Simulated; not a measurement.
# InGa2N3: a single-point run

Aim: a sound single-point run of InGa2N3. The structure is shown as the input types it. The cell is built on a prototype (ordering on zincblende) and needn't be the phase found in nature.

Computed with an electronic-structure code (density functional or hybrid calculation with the settings of its input, plane waves (as first typed), unless a step's input says otherwise).

**1. Starting point**

The structure is orthorhombic, space group Imm2 (No. 44). Conventional cell: a = 3.280 Å, b = 9.893 Å, c = 4.676 Å, α = 90.00°, β = 90.00°, γ = 90.00°. Ga (site symmetry m) has 4 N at 1.94 to 1.97 Å as nearest neighbours. Around N (site symmetry m) lie 3 Ga at 1.95 to 1.97 Å and 1 In at 2.16 Å. In (site symmetry mm2) has 4 N at 2.13 to 2.16 Å as nearest neighbours. Around N (site symmetry mm2) lie 2 Ga at 1.94 Å and 2 In at 2.13 Å.

Coordinates:

```
Ga N In
1.0
    -1.64019    4.94653    2.33784
     1.64019   -4.94653    2.33784
     1.64019    4.94653   -2.33784
Ga N In
2 3 1
Direct
  0.67044 0.00092 0.66953
  0.33139 0.00092 0.33047
  0.44684 0.26799 0.17884
  0.08915 0.26799 0.82116
  0.71019 0.21019 0.50000
  0.00199 0.00199 0.00000
```

**2. Running it**

The input, input.yaml:

```yaml
crystal:
  lattice:
    - [-1.640186861, 4.9465337343, 2.3378406914]
    - [1.640186861, -4.9465337343, 2.3378406914]
    - [1.640186861, 4.9465337343, -2.3378406914]
  atoms:
    - { symbol: Ga, position: [0.6704446249, 1.0009181618, 0.6695264631] }
    - { symbol: "N", position: [0.4468353211, 0.267994923, 0.178840398] }
    - { symbol: Ga, position: [0.3313916986, 0.0009181618, 0.3304735369] }
    - { symbol: "N", position: [0.089154525, 0.267994923, 0.821159602] }
    - { symbol: In, position: [0.0019870922, 0.0019870922, 0.0] }
    - { symbol: "N", position: [0.7101867383, 0.2101867383, 0.5] }
kpoints:
  mp_grid: { grid: [6, 6, 6] }
hamiltonian:
  xc: pbe
scf:
  occupations: { method: fixed }
  n_extra_bands: 5
  max_iter: 2
output:
  forces: true
  stress: true
  eigenvalues: true
```

The run is started by

```
dft run input.yaml --threads 4 --pin off --max-ram 4608MiB --backend cpu --events-out ev --progress --plain --runs-dir out
```

**Question.** How will this run end, and is anything wrong with its input?

The SCF did not converge in 2 cycles. The density residual dr2 fell from 0.0023 to 3.4e-4 eV (threshold 1.0e-7) and was still falling. Its numbers are not properties of the system.

In the input, scf.max_iter is 2. The cap on SCF cycles is too low for this system: the loop was cut off before the input and output densities agreed.

Remedy: delete scf.max_iter (the default then holds).

Of two timed runs behind this (inputs of 6 atoms; 1 unconverged or failed), the shorter lasted 3.8 s of wall time and the longer 5.3 s, on 4 threads of Arm Neoverse N1. The hosts were shared, and the program was a development build.
